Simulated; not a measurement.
Calculated with an electronic-structure code: ScAs, single run

input.yaml:

```yaml
crystal:
  lattice:
    - [0.0, 2.785132, 2.785132]
    - [2.785132, 0.0, 2.785132]
    - [2.785132, 2.785132, 0.0]
  atoms:
    - { symbol: As, position: [0.5, 0.5, 0.5] }
    - { symbol: Sc, position: [0.0, 0.0, 0.0] }
  symmetry: { tolerance: 0.0003 }
kpoints:
  mp_grid: { grid: [6, 6, 6], shift: [0, 0, 0] }
magnetization:
  spin_polarized: false
scf:
  occupations: { method: gaussian, width: 0.0127 }
  max_iter: 60
hamiltonian:
  pseudopotentials: { kind: paw }
  xc: pbe
  hubbard: { sites: [{ species: Sc, l: f, u_eff: 30.0 }] }
basis:
  ecutwfc: 420
output:
  forces: true
  stress: true
  eigenvalues: true
```

Run with:

```bash
dft run input.yaml --threads 1 --pin off --max-ram 2560MiB --backend cpu --events-out ev --progress --plain --runs-dir out
```

Origin of the cell: a known structure type with other elements, at an estimated volume, so it need not be a known compound.

Output:

```
Error: inconsistent input (hamiltonian.hubbard.sites[].l, hamiltonian.hubbard.sites[].shell): the file of Sc doesn't list 4f, and it can't be added: PBE doesn't bind the shell 4f of the free atom, whose level lies at +1.03 eV. Type an atom or ion with it (hamiltonian.pseudopotentials.projection_atoms), take another file or name another shell
```

Task: Why did it fail?

Result: It holds a U on a shell that isn't there: `hamiltonian.hubbard` typed as { sites: [{ species: Sc, l: f, u_eff: 30.0 }] }. The input was rejected before any iteration.

The run behind this (2 atoms in its input) lasted 0.13 s of wall time on one thread (processor not recorded). The program was a development build.
